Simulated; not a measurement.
The calculation used DFT PBE, scalar-relativistic, plane waves, PAW. All cells share a 420 eV cutoff and Γ-centred k meshes spaced at most about 0.3 Å⁻¹ (about 0.25 or finer for metals, 2π included). No spin polarisation.

These are static total energies at zero pressure.

Two forms of IrC3 were relaxed alike.

1.

```cif
data_structure
_symmetry_space_group_name_H-M 'Im-3m'
_symmetry_Int_Tables_number 229
_cell_length_a 4.1491
_cell_length_b 4.1491
_cell_length_c 4.1491
_cell_angle_alpha 90.000
_cell_angle_beta 90.000
_cell_angle_gamma 90.000
_cell_volume 71.43
loop_
_atom_site_label
_atom_site_type_symbol
_atom_site_symmetry_multiplicity
_atom_site_Wyckoff_symbol
_atom_site_fract_x
_atom_site_fract_y
_atom_site_fract_z
_atom_site_occupancy
Ir1 Ir 2 a 0.00000 0.00000 0.00000 1
C1 C 6 b 0.50000 0.00000 0.00000 1
```

2.

```cif
data_structure
_symmetry_space_group_name_H-M 'Pm-3n'
_symmetry_Int_Tables_number 223
_cell_length_a 4.0944
_cell_length_b 4.0944
_cell_length_c 4.0944
_cell_angle_alpha 90.000
_cell_angle_beta 90.000
_cell_angle_gamma 90.000
_cell_volume 68.64
loop_
_atom_site_label
_atom_site_type_symbol
_atom_site_symmetry_multiplicity
_atom_site_Wyckoff_symbol
_atom_site_fract_x
_atom_site_fract_y
_atom_site_fract_z
_atom_site_occupancy
Ir1 Ir 2 a 0.00000 0.00000 0.00000 1
C1 C 6 c 0.00000 0.50000 0.25000 1
```

**Question.** Which is lower in energy, and by how much?

**Answer.** Cell 1 is lower, by 0.37 eV/atom. Cell 1 has space group Im-3m (No. 229), 8.9 Å³/atom and no gap on its mesh; cell 2 has the A15 type, space group Pm-3n (No. 223), 8.6 Å³/atom and no gap. Counting C atoms around Ir (those within 1.25 times the shortest such distance or 1.15 times the sum of covalent radii), cell 1 has Ir 6 and cell 2 has Ir 12. The lower one is the more open, so pressure narrows the difference. Even the lower one lies +2.29 eV/atom against the reference forms of the elements (uncorrected), so neither is stable at this level. Both come from invented guesses.

These runs have no spin–orbit coupling, which can matter for Ir. Cells relaxed within their symmetry can be saddle points.
